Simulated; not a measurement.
Method: DFT PBE, scalar-relativistic, plane waves, PAW. All cells share a 420 eV cutoff and Γ-centred k meshes spaced at most about 0.3 Å⁻¹ (about 0.25 or finer for metals, 2π included). No spin polarisation in the final relaxations.

These are static total energies at zero pressure. All come from trial cells, and lower structures may exist.

Question: Order these relaxed structures of Na₃Nb₂O by energy, lowest first, with the energy over the lowest of them.
A.

```cif
data_structure
_symmetry_space_group_name_H-M 'P4mm'
_symmetry_Int_Tables_number 99
_cell_length_a 3.1404
_cell_length_b 3.1404
_cell_length_c 11.7119
_cell_angle_alpha 90.000
_cell_angle_beta 90.000
_cell_angle_gamma 90.000
_cell_volume 115.50
loop_
_atom_site_label
_atom_site_type_symbol
_atom_site_symmetry_multiplicity
_atom_site_Wyckoff_symbol
_atom_site_fract_x
_atom_site_fract_y
_atom_site_fract_z
_atom_site_occupancy
Na1 Na 2 c 0.50000 0.00000 0.96930 1
Na2 Na 1 a 0.00000 0.00000 0.42899 1
Nb1 Nb 1 b 0.50000 0.50000 0.21259 1
Nb2 Nb 1 a 0.00000 0.00000 0.72241 1
O1 O 1 b 0.50000 0.50000 0.69741 1
```

B.

```cif
data_structure
_symmetry_space_group_name_H-M 'P-3m1'
_symmetry_Int_Tables_number 164
_cell_length_a 2.9082
_cell_length_b 2.9082
_cell_length_c 15.4232
_cell_angle_alpha 90.000
_cell_angle_beta 90.000
_cell_angle_gamma 120.000
_cell_volume 112.97
loop_
_atom_site_label
_atom_site_type_symbol
_atom_site_symmetry_multiplicity
_atom_site_Wyckoff_symbol
_atom_site_fract_x
_atom_site_fract_y
_atom_site_fract_z
_atom_site_occupancy
Na1 Na 2 d 0.33333 0.66667 0.09177 1
Na2 Na 1 b 0.00000 0.00000 0.50000 1
Nb1 Nb 2 d 0.33333 0.66667 0.69527 1
O1 O 1 a 0.00000 0.00000 0.00000 1
```

C.

```cif
data_structure
_symmetry_space_group_name_H-M 'Cmmm'
_symmetry_Int_Tables_number 65
_cell_length_a 4.5665
_cell_length_b 18.7895
_cell_length_c 2.8715
_cell_angle_alpha 90.000
_cell_angle_beta 90.000
_cell_angle_gamma 90.000
_cell_volume 246.38
loop_
_atom_site_label
_atom_site_type_symbol
_atom_site_symmetry_multiplicity
_atom_site_Wyckoff_symbol
_atom_site_fract_x
_atom_site_fract_y
_atom_site_fract_z
_atom_site_occupancy
Na1 Na 2 b 0.50000 0.00000 0.00000 1
Na2 Na 4 j 0.00000 0.09199 0.50000 1
Nb1 Nb 4 j 0.00000 0.27697 0.50000 1
O1 O 2 a 0.00000 0.00000 0.00000 1
```

D.

```cif
data_structure
_symmetry_space_group_name_H-M 'Cmmm'
_symmetry_Int_Tables_number 65
_cell_length_a 4.4775
_cell_length_b 12.9342
_cell_length_c 5.6727
_cell_angle_alpha 90.000
_cell_angle_beta 90.000
_cell_angle_gamma 90.000
_cell_volume 328.52
loop_
_atom_site_label
_atom_site_type_symbol
_atom_site_symmetry_multiplicity
_atom_site_Wyckoff_symbol
_atom_site_fract_x
_atom_site_fract_y
_atom_site_fract_z
_atom_site_occupancy
Na1 Na 4 i 0.50000 0.88856 0.00000 1
Na2 Na 2 c 0.50000 0.00000 0.50000 1
Nb1 Nb 4 f 0.25000 0.75000 0.50000 1
O1 O 2 a 0.00000 0.00000 0.00000 1
```

Answer: C (0 meV/atom), B (48 meV/atom), A (433 meV/atom), D (774 meV/atom). Forms: C Cmmm; B P-3m1; A P4mm; D Cmmm. Counting Na or Nb atoms around O (for each partner element, those within 1.25 times its shortest distance or 1.15 times the sum of covalent radii, where it is the nearest in units of that sum or under 1.3): C has O 6; B has O 6; A has O 4; D has O 4. Even the lowest lies +0.14 eV/atom against the elements.

A magnetic state wasn't ruled out in cells without spin, among them Cmmm at 20.5 Å³/atom, P-3m1, P4mm, Cmmm at 27.4 Å³/atom. Cells relaxed within their symmetry can be saddle points. Some types were kept out of the candidates beforehand, so the set may lack a known form.

Run times: 4 of the runs behind this (PBE cell relaxation; inputs of 6 atoms) took 86 s to 4.6 min of wall time each, on one thread of Intel Xeon Platinum 8259CL (Skylake/Cascade Lake). Launch command: `dft run input.yaml --threads 1 --pin off --max-ram 2560MiB --backend cpu --events-out ev --progress --plain --runs-dir out`. The hosts were shared, and the program was a development build.
